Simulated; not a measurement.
**What DFT gives for GdP$_{2}$**

```
Gd P
1.0
     6.01839    3.51120   -0.11689
    -3.98488    6.97496   -0.21407
    -0.00521   -0.13369    4.04683
Gd P
4 8
Cartesian
  0.0040 0.0326 0.0391
  3.8608 6.7621 3.6658
  0.0244 7.0392 -0.1532
  2.1057 3.1689 3.8653
  0.1042 2.2152 2.2028
  -2.0418 5.8553 2.0308
  0.2591 9.0648 1.9570
  2.2040 5.7777 1.5423
  0.1797 4.7400 2.0605
  2.1674 1.3734 1.9968
  3.9620 4.4917 1.7547
  2.2018 7.8599 1.5424
```

Method: PBE, collinear spin; PAW, plane waves to 420 eV, 3×3×5 Γ-centred mesh, fermi-dirac occupations (width 0.1 eV), atoms fixed.

Magnetic state (reached from a saved solution, and it need not be the lowest): Gd1 up, Gd2 down, Gd3 down, Gd4 up.

**Electronic structure.** It is a metal, with about 5.6 states/eV a cell as the mean within 0.25 eV of the Fermi level, mostly P p (37 %), Gd d (24 %) and Gd f (24 %).
**Formation energy.** -0.65 eV an atom against the elements' usual phases (free molecules for gases, crystals otherwise, with no correction for O₂ or N₂), so it is bound against them; other compounds may still compete. Relaxing would lower it.
**Forces.** The largest is on P12: 2.22 eV/Å, components (0.06, 2.05, 0.85). It makes 157° with the line to a nearest neighbour, P8 at 2.08 Å, pointing away from it.
**Moments.** Gd1 +6.90, Gd2 -6.90, Gd3 -6.90, Gd4 +6.90 μB of spin moment in Bader basins; net size 0.03 μB a cell.

Origin: a cell with some sites substituted, so it need not be a known compound. Caveats: the k mesh is coarse if the cell is a metal; atoms or cell far from equilibrium; f shells without a U or exact exchange are poorly placed.

Timing: the run behind this (12 atoms in its input) needed 88 s (wall time) on 2 threads (processor not recorded). The program was a development build.
